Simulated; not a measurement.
**ZrP in the NiAs-type structure**

Method: PBE, scalar-relativistic; no spin polarisation; PAW, 420 eV, 10×10×6 k-mesh, Gaussian smearing of 0.05 eV; PAW files: the program's generated set soft_2.

```
Zr P
1.0
     3.69152    0.00000    0.00000
    -1.84576    3.19695    0.00000
     0.00000    0.00000    6.48848
Zr P
2 2
Cartesian
  0.0000 0.0000 0.0000
  0.0000 0.0000 3.2442
  0.0000 2.1313 1.6221
  1.8458 1.0656 4.8664
```

This is a trial structure; measured cells of the compound in the Crystallography Open Database are in space group Fm-3m (rock salt).

| Property | Result |
| --- | --- |
| Space group | P6_3/mmc (No. 194) |
| Volume | 19.14 Å³/atom |
| Band gap | zero (metallic) |
| Density of states at the Fermi level | 0.55 states/(eV·atom) |
| Bader charges | Zr 1.60; P -1.60 e |
| Formation energy from the elements (0 K, uncorrected) | -1.32 eV/atom |
| Bulk modulus (Birch–Murnaghan) | 127 GPa |
| Pressure derivative B0′ | 4.3 |

A formal count (Zr⁴⁺, P³⁻) leaves 1 electron a formula unit beyond the anions' closed shells. It goes into the bands above the anion p states, which fits the metal found.

Wall time of the runs with 4 atoms in the input, where recorded: PBE fixed-volume relaxation (7 runs), 9.9 to 19 s each; PBE single point, 31 s. They ran on 2 threads of Arm Neoverse V1. Each time covers all that its run computed. The hosts were shared with other jobs. The program was a development build.
